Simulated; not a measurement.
Run on SnS (rocksalt type): DFT, LDA, all-electron LAPW, scalar-relativistic.

The cell comes from a relaxation on PAW files under the same functional, begun from a prototype that needn't be the stable phase.

Command: `dft run input.yaml --threads 1 --pin off --max-ram 2048MiB --backend cpu --events-out ev --progress --plain --runs-dir out` It took 14 s on 1 thread of Intel(R) Xeon(R) Platinum 8488C (Sapphire Rapids) (shared host), peak memory 0.4 GiB.

```yaml
crystal:
  lattice:
    - [0.0, 2.8464009581, 2.8464009581]
    - [2.8464009581, 0.0, 2.8464009581]
    - [2.8464009581, 2.8464009581, 0.0]
  atoms:
    - { symbol: Sn, position: [0.0, 0.0, 0.0] }
    - { symbol: S, position: [0.5, 0.5, 0.5] }
kpoints:
  mp_grid: { grid: [13, 13, 13] }
  band_path:
    path:
      - [0.0, 0.0, 0.0]
      - [0.5, 0.0, 0.5]
      - [0.625, 0.25, 0.625]
      - [0.375, 0.375, 0.75]
      - [0.0, 0.0, 0.0]
      - [0.5, 0.5, 0.5]
      - [0.5, 0.25, 0.75]
      - [0.5, 0.0, 0.5]
    npoints: 14
scf:
  occupations: { method: fermi_dirac, width: 0.08 }
hamiltonian:
  xc: lda
  pseudopotentials: { kind: all_electron, lapw: { basis_error: 0.001 } }
output:
  forces: true
  stress: true
  eigenvalues: true
  populations: true
  dos: { projected: true, de: 0.2, e_range: [-14, 8] }
```

Output:

```
Sn: projections on atomic orbitals take those of the free atom 1s2 2s2 2p6 3s2 3p6 3d10 4s2 4p6 4d10 5s2 5p2, of charge +0.00 (hamiltonian.pseudopotentials.projection_atoms)
S: projections on atomic orbitals take those of the free atom 1s2 2s2 2p6 3s2 3p4, of charge +0.00 (hamiltonian.pseudopotentials.projection_atoms)
LAPW: plane waves up to 7.043 Å⁻¹, error target 1.0e-3 eV per atom; small_component_spin mean_spin; S in spheres of 1.265 Å, 14 of its electrons in bands, Dirac shells []; Sn in spheres of 1.581 Å, 22 of its electrons in bands, Dirac shells [] (how accurate: hamiltonian.pseudopotentials.lapw.basis_error, Limitations)
Engine: dft
Pseudopotentials: kind: all_electron
Pseudopotential: Sn, LAPW, valence charge 22, lapw/all_electron/scalar/gaussian/Sn, Koelling and Harmon's equation, gaussian nucleus
Pseudopotential: S, LAPW, valence charge 14, lapw/all_electron/scalar/gaussian/S, Koelling and Harmon's equation, gaussian nucleus
Functional definition: SPW92
  exchange = slater_x
  correlation = pw_c
Crystal: 2 atoms, lattice volume = 46.123 Å³
Basis set: ecut = 188.97166875912993 eV, 283 PW (Γ), exchange–correlation at level 2
Bands: 22, of which v1, the nominal top of the filled ones, is band 18 counted from 1 (17 counted from 0)
Symmetry: 48 space group operations
Space group: Fm-3m (ITA 225), of the structure as read, at distance tolerance 3.6e-5 Å
k-points: 84 of 2197
Non-local potential: Sn, projectors of the file, none
Non-local potential: S, projectors of the file, none
Initial density: superposition of atomic densities (chi_scale 0.1, normalization cell, long waves kept (reshape's long-wave potential 0.00 eV rms))
Initial wavefunctions: plane waves of lowest kinetic energy (no species holds an atomic orbital)
Functional: x = slater, c = lda
iter 1 solved again at ethr=2.23e-3 eV; its pass at ethr=1.00e-1 eV (dr2=8.03e-1 eV) is discarded
SCF iter   1: F=—  HF=-178776.319583 eV  |F-HF|=—  |Δ(HF+E_count)|=         —  Δρ=2.90e-2  dr2=8.04e-1  ethr=2.23e-3  ⟨swp⟩=2.0  Hψ=12139  notcnv=0
preconditioner: auto → none  [insulator: Δε(μ)=0.331 eV  Ē_g=17.392 eV  σ=0.080 eV  W_gap=0.77  n_scr=14 (ndim 8)  ℏωp=24.5 eV  f_vac=0.000  D(μ)=0.07/eV (n_scr^D=0)  ε∞_Penn≈3.0]
iter 2 solved again at ethr=1.29e-4 eV; its pass at ethr=2.23e-3 eV (dr2=4.65e-2 eV) is discarded
SCF iter   2: F=—  HF=-178776.078926 eV  |F-HF|=—  |Δ(HF+E_count)|=   2.41e-1  Δρ=9.03e-3  dr2=4.66e-2  ethr=1.29e-4  ⟨swp⟩=2.0  Hψ=9773  notcnv=0
SCF iter   3: F=—  HF=-178776.031574 eV  |F-HF|=—  |Δ(HF+E_count)|=   4.74e-2  Δρ=4.01e-3  dr2=9.68e-3  ethr=1.29e-4  ⟨swp⟩=2.3  Hψ=5902  notcnv=0
SCF iter   4: F=—  HF=-178776.029598 eV  |F-HF|=—  |Δ(HF+E_count)|=   1.98e-3  Δρ=4.28e-4  dr2=7.30e-5  ethr=2.69e-5  ⟨swp⟩=2.0  Hψ=5554  notcnv=0
SCF iter   5: F=—  HF=-178776.029508 eV  |F-HF|=—  |Δ(HF+E_count)|=   9.04e-5  Δρ=1.05e-4  dr2=6.53e-6  ethr=2.03e-7  ⟨swp⟩=2.0  Hψ=5556  notcnv=0
SCF iter   6: F=—  HF=-178776.029505 eV  |F-HF|=—  |Δ(HF+E_count)|=   2.83e-6  Δρ=1.98e-5  dr2=2.84e-7  ethr=1.81e-8  ⟨swp⟩=2.0  Hψ=5557  notcnv=0
SCF iter   7: F=-178776.029505 eV  HF=-178776.029505 eV  |F-HF|=1.72e-9  |Δ(HF+E_count)|=   3.53e-8  Δρ=3.23e-6  dr2=5.48e-9  ethr=7.89e-10  ⟨swp⟩=2.0  Hψ=5555  notcnv=0
SCF 1 converged in 7 iterations: F = -178776.029505 eV  dr2 = 5.48e-9
NSCF: frozen V_eff on 99 k-points
SCF converged after 7 iterations
Free energy (F): -178776.029505 eV
Harris-Foulkes:  -178776.029505 eV  (|F-HF|=1.72e-9)
Internal energy: -178776.026676 eV  (E = F + TS)
E sigma→0 (E₀):  -178776.028091 eV
Entropy (-TS):   -0.002829 eV (-1.414 meV/atom)
Fermi energy:    11.428336 eV
--- Per-component energies (eV) ---
  E_band       = -1951.544043
  E_kinetic    = 187454.372214
  E_xc         = -5015.609506
  E_electrostatic = -361214.789384  (all electrons and nuclei)
  E_smearing   = -0.002829  (= −TS)
  E_closure    = 0.000000  (closes the sum)
  E_atoms      = -178765.997929  (free atoms, spherical and without spin; not in F)
  Σ components = -178776.029505   (vs F -178776.029505, Δ=0.00e0)
  Basis errors (estimates in eV, not in F): energy 3.7e-4 per atom: plane waves 3.2e-4 (1.8e-4 summed), levels above the bands 2.9e-33, relativity 1.4e-9, radial functions 4.4e-5, core shells 7.9e-10; eigenvalues (radial functions only) 6.5e-6; not estimated: angular momenta, meshes, grids; target (lapw.basis_error) 1.0e-3; muffin-tin radii S 1.265 Å, Sn 1.581 Å
--- Forces (eV/Å), atoms counted from 1 ---
  atom   1  Sn    -0.00000000     0.00000000     0.00000000
  atom   2  S      0.00000000    -0.00000000     0.00000000
  max |Σ_I F_I| component: 5.59e-31 eV/Å
--- Stress (GPa, compression-positive) ---
        0.016714      -0.000000      -0.000000
       -0.000000       0.016714      -0.000000
       -0.000000      -0.000000       0.016714
  P = ⅓ Tr σ = 0.0167 GPa (0.167 kbar)
--- Band table (eV; the first three rows and the last of 84) ---
  k-point 0: bands = ["-193.6645", "-139.3667", "-139.3667", "-139.3667", "-117.8724", "-73.7941", "-73.7941", "-73.7941", "-10.2434", "-10.2434", "-10.2434", "-10.2425", "-10.2425", "-3.1279", "6.5377", "8.5254", "8.5254", "8.5254", "16.2197", "16.2197", "16.2197", "17.0820"]
  k-point 1: bands = ["-193.6645", "-139.3667", "-139.3667", "-139.3667", "-117.8724", "-73.7941", "-73.7941", "-73.7941", "-10.2436", "-10.2436", "-10.2432", "-10.2417", "-10.2417", "-3.0739", "6.1476", "8.5331", "8.5331", "8.8606", "15.6210", "15.7562", "15.7562", "17.2464"]
  k-point 2: bands = ["-193.6645", "-139.3667", "-139.3667", "-139.3667", "-117.8724", "-73.7941", "-73.7941", "-73.7941", "-10.2459", "-10.2459", "-10.2425", "-10.2377", "-10.2377", "-2.9163", "5.3603", "8.5575", "8.5575", "9.4814", "14.6639", "14.9174", "14.9174", "17.3396"]
  k-point 83: bands = ["-193.6645", "-139.3667", "-139.3667", "-139.3667", "-117.8724", "-73.7942", "-73.7941", "-73.7941", "-10.2792", "-10.2403", "-10.2363", "-10.2302", "-10.2096", "-1.4046", "3.9434", "5.8945", "5.9778", "10.1543", "13.0074", "15.5383", "15.8422", "18.7090"]
--- Löwdin populations: 2 sites ---
  site symbol       q [e]
     0     Sn     49.6487
     1      S     16.2870
  spilling = 0.000975 (of n_electrons = 66.000000)
```

populations.tsv:

```
# site	symbol	l	j	q
# orbitals = lowdin
# n_electrons = 66.000000
# spilling = 0.000975
# projection_atom_Sn: 1s2 2s2 2p6 3s2 3p6 3d10 4s2 4p6 4d10 5s2 5p2
# projection_atom_S: 1s2 2s2 2p6 3s2 3p4
0	Sn	0_1S	-	1.999999
0	Sn	0_2S	-	1.999989
0	Sn	0_3S	-	1.999848
0	Sn	0_4S	-	1.998060
0	Sn	0_5S	-	1.863072
0	Sn	1_2P	-	5.999999
0	Sn	1_3P	-	5.999967
0	Sn	1_4P	-	5.998334
0	Sn	1_5P	-	1.791343
0	Sn	2_3D	-	9.999987
0	Sn	2_4D	-	9.998081
1	S	0_1S	-	1.999931
1	S	0_2S	-	1.996104
1	S	0_3S	-	1.784400
1	S	1_2P	-	5.999484
1	S	1_3P	-	4.507064
```

Next run (volume at 0.94 of the series' base cell), as changes to the input before:

```diff
   lattice:
-    - [0.0, 2.8464009581, 2.8464009581]
-    - [2.8464009581, 0.0, 2.8464009581]
-    - [2.8464009581, 2.8464009581, 0.0]
+    - [0.0, 2.7882948384, 2.7882948384]
+    - [2.7882948384, 0.0, 2.7882948384]
+    - [2.7882948384, 2.7882948384, 0.0]
   atoms:
-    npoints: 14
+    npoints: 8
 scf:
```

Results part of the output:

```
SCF 1 converged in 6 iterations: F = -178775.992084 eV  dr2 = 8.12e-8
NSCF: frozen V_eff on 57 k-points
SCF converged after 6 iterations
Free energy (F): -178775.992084 eV
Harris-Foulkes:  -178775.992084 eV  (|F-HF|=3.99e-9)
Internal energy: -178775.988323 eV  (E = F + TS)
E sigma→0 (E₀):  -178775.990203 eV
Entropy (-TS):   -0.003761 eV (-1.881 meV/atom)
Fermi energy:    12.560136 eV
--- Per-component energies (eV) ---
  E_band       = -1916.609764
  E_kinetic    = 187457.957776
  E_xc         = -5016.658337
  E_electrostatic = -361217.287762  (all electrons and nuclei)
  E_smearing   = -0.003761  (= −TS)
  E_closure    = 0.000000  (closes the sum)
  E_atoms      = -178765.997929  (free atoms, spherical and without spin; not in F)
  Σ components = -178775.992084   (vs F -178775.992084, Δ=0.00e0)
  Basis errors (estimates in eV, not in F): energy 3.4e-4 per atom: plane waves 3.2e-4 (1.8e-4 summed), levels above the bands 1.5e-32, relativity 1.7e-9, radial functions 1.2e-5, core shells 1.4e-9; eigenvalues (radial functions only) 1.8e-6; not estimated: angular momenta, meshes, grids; target (lapw.basis_error) 1.0e-3; muffin-tin radii S 1.234 Å, Sn 1.554 Å
--- Forces (eV/Å), atoms counted from 1 ---
  atom   1  Sn    -0.00000000     0.00000000    -0.00000000
  atom   2  S      0.00000000    -0.00000000    -0.00000000
  max |Σ_I F_I| component: 1.81e-30 eV/Å
--- Stress (GPa, compression-positive) ---
        4.545943       0.000000      -0.000000
        0.000000       4.545943      -0.000000
       -0.000000      -0.000000       4.545943
  P = ⅓ Tr σ = 4.5459 GPa (45.459 kbar)
--- Band table (eV; the first three rows and the last of 84) ---
  k-point 0: bands = ["-192.7490", "-138.4495", "-138.4495", "-138.4495", "-116.7932", "-72.7174", "-72.7174", "-72.7174", "-9.1870", "-9.1870", "-9.1850", "-9.1850", "-9.1850", "-2.5624", "7.8717", "9.3874", "9.3874", "9.3874", "17.5924", "17.5924", "17.5924", "18.0534"]
  k-point 1: bands = ["-192.7490", "-138.4495", "-138.4495", "-138.4495", "-116.7932", "-72.7174", "-72.7174", "-72.7174", "-9.1879", "-9.1879", "-9.1847", "-9.1834", "-9.1834", "-2.5032", "7.3443", "9.3957", "9.3957", "9.8518", "16.8500", "17.0301", "17.0301", "18.2849"]
  k-point 2: bands = ["-192.7490", "-138.4495", "-138.4495", "-138.4495", "-116.7932", "-72.7175", "-72.7174", "-72.7174", "-9.1909", "-9.1909", "-9.1840", "-9.1782", "-9.1782", "-2.3297", "6.4091", "9.4225", "9.4225", "10.5927", "15.8481", "16.1047", "16.1047", "18.4464"]
  k-point 83: bands = ["-192.7490", "-138.4495", "-138.4495", "-138.4495", "-116.7932", "-72.7176", "-72.7176", "-72.7175", "-9.2380", "-9.1846", "-9.1763", "-9.1685", "-9.1418", "-0.5888", "4.7786", "6.5702", "6.6437", "11.2522", "14.1493", "16.6407", "17.0381", "20.0661"]
--- Löwdin populations: 2 sites ---
  site symbol       q [e]
     0     Sn     49.6762
     1      S     16.2522
  spilling = 0.001085 (of n_electrons = 66.000000)
```

Next run (volume at 0.88 of the series' base cell), as changes to the input before:

```diff
   lattice:
-    - [0.0, 2.7882948384, 2.7882948384]
-    - [2.7882948384, 0.0, 2.7882948384]
-    - [2.7882948384, 2.7882948384, 0.0]
+    - [0.0, 2.7276604143, 2.7276604143]
+    - [2.7276604143, 0.0, 2.7276604143]
+    - [2.7276604143, 2.7276604143, 0.0]
   atoms:
   mp_grid: { grid: [13, 13, 13] }
-  band_path:
-    path:
-      - [0.0, 0.0, 0.0]
-      - [0.5, 0.0, 0.5]
-      - [0.625, 0.25, 0.625]
-      - [0.375, 0.375, 0.75]
-      - [0.0, 0.0, 0.0]
-      - [0.5, 0.5, 0.5]
-      - [0.5, 0.25, 0.75]
-      - [0.5, 0.0, 0.5]
-    npoints: 8
 scf:
   populations: true
-  dos: { projected: true, de: 0.2, e_range: [-14, 8] }
```

Results part of the output:

```
SCF 1 converged in 6 iterations: F = -178775.863285 eV  dr2 = 3.42e-8
SCF converged after 6 iterations
Free energy (F): -178775.863285 eV
Harris-Foulkes:  -178775.863285 eV  (|F-HF|=1.52e-8)
Internal energy: -178775.858493 eV  (E = F + TS)
E sigma→0 (E₀):  -178775.860889 eV
Entropy (-TS):   -0.004793 eV (-2.396 meV/atom)
Fermi energy:    13.852185 eV
--- Per-component energies (eV) ---
  E_band       = -1877.457241
  E_kinetic    = 187462.189308
  E_xc         = -5017.857195
  E_electrostatic = -361220.190606  (all electrons and nuclei)
  E_smearing   = -0.004793  (= −TS)
  E_closure    = 0.000000  (closes the sum)
  E_atoms      = -178765.997929  (free atoms, spherical and without spin; not in F)
  Σ components = -178775.863285   (vs F -178775.863285, Δ=0.00e0)
  Basis errors (estimates in eV, not in F): energy 3.4e-4 per atom: plane waves 3.3e-4 (1.8e-4 summed), levels above the bands 1.4e-31, relativity 1.4e-9, radial functions 1.4e-5, core shells 2.7e-9; eigenvalues (radial functions only) 2.0e-6; not estimated: angular momenta, meshes, grids; target (lapw.basis_error) 1.0e-3; muffin-tin radii S 1.202 Å, Sn 1.526 Å
--- Forces (eV/Å), atoms counted from 1 ---
  atom   1  Sn    -0.00000000     0.00000000    -0.00000000
  atom   2  S      0.00000000    -0.00000000    -0.00000000
  max |Σ_I F_I| component: 2.10e-30 eV/Å
--- Stress (GPa, compression-positive) ---
       10.679101      -0.000000      -0.000000
       -0.000000      10.679101      -0.000000
       -0.000000      -0.000000      10.679101
  P = ⅓ Tr σ = 10.6791 GPa (106.791 kbar)
--- Band table (eV; the first three rows and the last of 84) ---
  k-point 0: bands = ["-191.7116", "-137.4104", "-137.4104", "-137.4104", "-115.5928", "-71.5201", "-71.5201", "-71.5201", "-8.0159", "-8.0159", "-8.0102", "-8.0102", "-8.0102", "-1.9287", "9.3958", "10.3685", "10.3685", "10.3685", "19.1391", "19.1391", "19.1391", "19.1510"]
  k-point 1: bands = ["-191.7116", "-137.4104", "-137.4104", "-137.4104", "-115.5928", "-71.5202", "-71.5201", "-71.5201", "-8.0169", "-8.0169", "-8.0099", "-8.0082", "-8.0082", "-1.8636", "8.6585", "10.3778", "10.3778", "11.0335", "18.1727", "18.4347", "18.4347", "19.4428"]
  k-point 2: bands = ["-191.7116", "-137.4104", "-137.4104", "-137.4104", "-115.5928", "-71.5202", "-71.5201", "-71.5201", "-8.0208", "-8.0208", "-8.0092", "-8.0018", "-8.0018", "-1.6726", "7.5659", "10.4078", "10.4078", "11.8982", "17.1503", "17.4276", "17.4276", "19.7273"]
  k-point 83: bands = ["-191.7116", "-137.4104", "-137.4104", "-137.4104", "-115.5928", "-71.5204", "-71.5203", "-71.5203", "-8.0877", "-8.0136", "-7.9995", "-7.9893", "-7.9543", "0.3423", "5.7025", "7.3442", "7.4021", "12.5084", "15.4378", "17.8514", "18.3537", "21.6268"]
--- Löwdin populations: 2 sites ---
  site symbol       q [e]
     0     Sn     49.7048
     1      S     16.2141
  spilling = 0.001228 (of n_electrons = 66.000000)
```

Next run (volume at 0.8 of the series' base cell), as changes to the input before:

```diff
   lattice:
-    - [0.0, 2.7276604143, 2.7276604143]
-    - [2.7276604143, 0.0, 2.7276604143]
-    - [2.7276604143, 2.7276604143, 0.0]
+    - [0.0, 2.6423645806, 2.6423645806]
+    - [2.6423645806, 0.0, 2.6423645806]
+    - [2.6423645806, 2.6423645806, 0.0]
   atoms:
```

Command: `dft run input.yaml --threads 1 --pin off --max-ram 2048MiB --backend cpu --events-out ev --progress --plain --runs-dir out` It took 11 s on 1 thread of Intel(R) Xeon(R) Platinum 8488C (Sapphire Rapids), on a shared host, peak memory 0.4 GiB.

Results part of the output:

```
SCF 1 converged in 6 iterations: F = -178775.491012 eV  dr2 = 3.28e-8
SCF converged after 6 iterations
Free energy (F): -178775.491012 eV
Harris-Foulkes:  -178775.491012 eV  (|F-HF|=4.71e-9)
Internal energy: -178775.485506 eV  (E = F + TS)
E sigma→0 (E₀):  -178775.488259 eV
Entropy (-TS):   -0.005506 eV (-2.753 meV/atom)
Fermi energy:    15.847710 eV
--- Per-component energies (eV) ---
  E_band       = -1817.109118
  E_kinetic    = 187469.164554
  E_xc         = -5019.757807
  E_electrostatic = -361224.892254  (all electrons and nuclei)
  E_smearing   = -0.005506  (= −TS)
  E_closure    = 0.000000  (closes the sum)
  E_atoms      = -178765.997929  (free atoms, spherical and without spin; not in F)
  Σ components = -178775.491012   (vs F -178775.491012, Δ=0.00e0)
  Basis errors (estimates in eV, not in F): energy 3.4e-4 per atom: plane waves 3.3e-4 (1.8e-4 summed), levels above the bands 3.9e-32, relativity 2.6e-9, radial functions 1.4e-5, core shells 6.7e-9; eigenvalues (radial functions only) 2.3e-6; not estimated: angular momenta, meshes, grids; target (lapw.basis_error) 1.0e-3; muffin-tin radii S 1.157 Å, Sn 1.485 Å
--- Forces (eV/Å), atoms counted from 1 ---
  atom   1  Sn    -0.00000000     0.00000000     0.00000000
  atom   2  S      0.00000000    -0.00000000    -0.00000000
  max |Σ_I F_I| component: 1.84e-30 eV/Å
--- Stress (GPa, compression-positive) ---
       22.528933      -0.000000      -0.000000
       -0.000000      22.528933      -0.000000
       -0.000000      -0.000000      22.528933
  P = ⅓ Tr σ = 22.5289 GPa (225.289 kbar)
--- Band table (eV; the first three rows and the last of 84) ---
  k-point 0: bands = ["-190.0890", "-135.7850", "-135.7850", "-135.7850", "-113.7603", "-69.6932", "-69.6932", "-69.6932", "-6.2348", "-6.2348", "-6.2226", "-6.2226", "-6.2226", "-0.9490", "11.8007", "11.9099", "11.9099", "11.9099", "20.8595", "20.8595", "20.8595", "21.5362"]
  k-point 1: bands = ["-190.0890", "-135.7850", "-135.7850", "-135.7850", "-113.7603", "-69.6932", "-69.6932", "-69.6932", "-6.2363", "-6.2363", "-6.2223", "-6.2199", "-6.2199", "-0.8752", "10.5969", "11.9214", "11.9214", "13.0264", "20.0938", "20.5080", "20.5080", "21.3269"]
  k-point 2: bands = ["-190.0890", "-135.7850", "-135.7850", "-135.7850", "-113.7603", "-69.6933", "-69.6932", "-69.6932", "-6.2420", "-6.2420", "-6.2217", "-6.2110", "-6.2110", "-0.6578", "9.3128", "11.9579", "11.9579", "14.0257", "19.1021", "19.4481", "19.4481", "21.6714"]
  k-point 83: bands = ["-190.0890", "-135.7850", "-135.7850", "-135.7850", "-113.7603", "-69.6936", "-69.6935", "-69.6934", "-6.3500", "-6.2333", "-6.2086", "-6.1939", "-6.1424", "1.8140", "7.1071", "8.5722", "8.5952", "14.4897", "17.4393", "19.6810", "20.3360", "24.0885"]
--- Löwdin populations: 2 sites ---
  site symbol       q [e]
     0     Sn     49.7434
     1      S     16.1583
  spilling = 0.001489 (of n_electrons = 66.000000)
```

Next run (volume at 0.72 of the series' base cell), as changes to the input before:

```diff
   lattice:
-    - [0.0, 2.6423645806, 2.6423645806]
-    - [2.6423645806, 0.0, 2.6423645806]
-    - [2.6423645806, 2.6423645806, 0.0]
+    - [0.0, 2.5511749528, 2.5511749528]
+    - [2.5511749528, 0.0, 2.5511749528]
+    - [2.5511749528, 2.5511749528, 0.0]
   atoms:
   mp_grid: { grid: [13, 13, 13] }
+  band_path:
+    path:
+      - [0.0, 0.0, 0.0]
+      - [0.5, 0.0, 0.5]
+      - [0.625, 0.25, 0.625]
+      - [0.375, 0.375, 0.75]
+      - [0.0, 0.0, 0.0]
+      - [0.5, 0.5, 0.5]
+      - [0.5, 0.25, 0.75]
+      - [0.5, 0.0, 0.5]
+    npoints: 8
 scf:
   populations: true
+  dos: { projected: true, de: 0.2, e_range: [-14, 8] }
```

Results part of the output:

```
SCF 1 converged in 9 iterations: F = -178774.771225 eV  dr2 = 5.86e-9
NSCF: frozen V_eff on 57 k-points
SCF converged after 9 iterations
Free energy (F): -178774.771225 eV
Harris-Foulkes:  -178774.771225 eV  (|F-HF|=6.98e-10)
Internal energy: -178774.763405 eV  (E = F + TS)
E sigma→0 (E₀):  -178774.767315 eV
Entropy (-TS):   -0.007820 eV (-3.910 meV/atom)
Fermi energy:    18.140135 eV
--- Per-component energies (eV) ---
  E_band       = -1744.552254
  E_kinetic    = 187478.495611
  E_xc         = -5022.142503
  E_electrostatic = -361231.116513  (all electrons and nuclei)
  E_smearing   = -0.007820  (= −TS)
  E_closure    = 0.000000  (closes the sum)
  E_atoms      = -178765.997929  (free atoms, spherical and without spin; not in F)
  Σ components = -178774.771225   (vs F -178774.771225, Δ=0.00e0)
  Basis errors (estimates in eV, not in F): energy 3.5e-4 per atom: plane waves 3.3e-4 (1.8e-4 summed), levels above the bands 6.3e-33, relativity 2.9e-9, radial functions 1.5e-5, core shells 1.9e-8; eigenvalues (radial functions only) 1.8e-6; not estimated: angular momenta, meshes, grids; target (lapw.basis_error) 1.0e-3; muffin-tin radii S 1.112 Å, Sn 1.439 Å
--- Forces (eV/Å), atoms counted from 1 ---
  atom   1  Sn     0.00000000    -0.00000000    -0.00000000
  atom   2  S     -0.00000000     0.00000000     0.00000000
  max |Σ_I F_I| component: 1.84e-29 eV/Å
--- Stress (GPa, compression-positive) ---
       41.384147       0.000000       0.000000
        0.000000      41.384147      -0.000000
        0.000000      -0.000000      41.384147
  P = ⅓ Tr σ = 41.3841 GPa (413.841 kbar)
--- Band table (eV; the first three rows and the last of 84) ---
  k-point 0: bands = ["-188.0902", "-133.7825", "-133.7825", "-133.7825", "-111.5879", "-67.5286", "-67.5286", "-67.5286", "-4.1346", "-4.1346", "-4.1140", "-4.1140", "-4.1140", "0.2375", "13.8058", "13.8058", "13.8058", "14.7689", "22.9348", "22.9348", "22.9348", "24.4266"]
  k-point 1: bands = ["-188.0902", "-133.7825", "-133.7825", "-133.7825", "-111.5879", "-67.5287", "-67.5287", "-67.5287", "-4.1371", "-4.1371", "-4.1139", "-4.1101", "-4.1101", "0.3214", "12.7834", "13.8209", "13.8209", "15.6856", "22.2769", "22.8043", "22.8043", "23.7837"]
  k-point 2: bands = ["-188.0902", "-133.7825", "-133.7825", "-133.7825", "-111.5879", "-67.5289", "-67.5287", "-67.5287", "-4.1459", "-4.1459", "-4.1137", "-4.0971", "-4.0971", "0.5698", "11.3669", "13.8680", "13.8680", "16.7369", "21.3700", "21.8397", "21.8397", "23.8821"]
  k-point 83: bands = ["-188.0902", "-133.7825", "-133.7825", "-133.7825", "-111.5879", "-67.5294", "-67.5293", "-67.5291", "-4.3234", "-4.1354", "-4.0958", "-4.0739", "-3.9961", "3.6451", "8.7710", "10.0655", "10.1034", "16.9272", "19.8610", "21.8407", "22.6605", "27.0841"]
--- Löwdin populations: 2 sites ---
  site symbol       q [e]
     0     Sn     49.7782
     1      S     16.0994
  spilling = 0.001856 (of n_electrons = 66.000000)
```

Spin–orbit coupling is left out, which matters for the heavy atoms.
